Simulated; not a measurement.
Computed with an electronic-structure code, DFT PBE, scalar-relativistic, plane waves, PAW. All cells share a 420 eV cutoff and Γ-centred k meshes spaced at most about 0.3 Å⁻¹ (about 0.25 or finer for metals, 2π included). No spin polarisation.

These are static total energies at zero pressure.

Two forms of Hf2AlN3 were relaxed alike.

A.

Space group I4/mmm (No. 139). a = 3.132 Å, b = 3.132 Å, c = 13.340 Å, α = 90.00°, β = 90.00°, γ = 90.00°
```csv
atom,site,symmetry,x,y,z
Hf,4e,4mm,0.0000,0.0000,0.3326
Al,2a,4/mmm,0.0000,0.0000,0.0000
N,4e,4mm,0.5000,0.5000,0.3487
N,2b,4/mmm,0.5000,0.5000,0.0000
```

B.

Space group P3m1 (No. 156). a = 3.364 Å, b = 3.364 Å, c = 8.300 Å, α = 90.00°, β = 90.00°, γ = 120.00°
```tsv
atom	site	symmetry	x	y	z
Hf	1b	3m.	0.3333	0.6667	0.9882
Hf	1c	3m.	0.6667	0.3333	0.3377
Al	1a	3m.	0.0000	0.0000	0.6733
N	1b	3m.	0.3333	0.6667	0.7282
N	1a	3m.	0.0000	0.0000	0.4389
N	1c	3m.	0.6667	0.3333	0.0838
```

Question: Which would you expect to be lower, and how large is the difference?

Answer: A is lower, by 123 meV/atom. A has Hf and Al ordered on rock salt sites, space group I4/mmm (No. 139), 10.9 Å³/atom and no gap on its mesh; B has Hf and Al ordered on zinc blende sites, space group P3m1 (No. 156), 13.6 Å³/atom and no gap. Counting N atoms around Al and Hf (those within 1.25 times the shortest such distance or 1.15 times the sum of covalent radii, 1.27 where that leaves under three; a plus sign parts nearer from farther groups), A has Hf 6, Al 2+4 and B has Hf 4, Al 4. The denser one is the lower, and pressure would at first widen the difference. Both come from invented guesses. The lowest form computed isn't among them: it has Hf and Al ordered on rock salt sites, space group P-3m1 (No. 164), 10.8 Å³/atom and lies 17 meV/atom below the best shown.

Spin–orbit coupling, which can matter for Hf, is left out. Cells relaxed within their symmetry can be saddle points. Some candidate types were left out of the draw beforehand, so a known form may be missing.
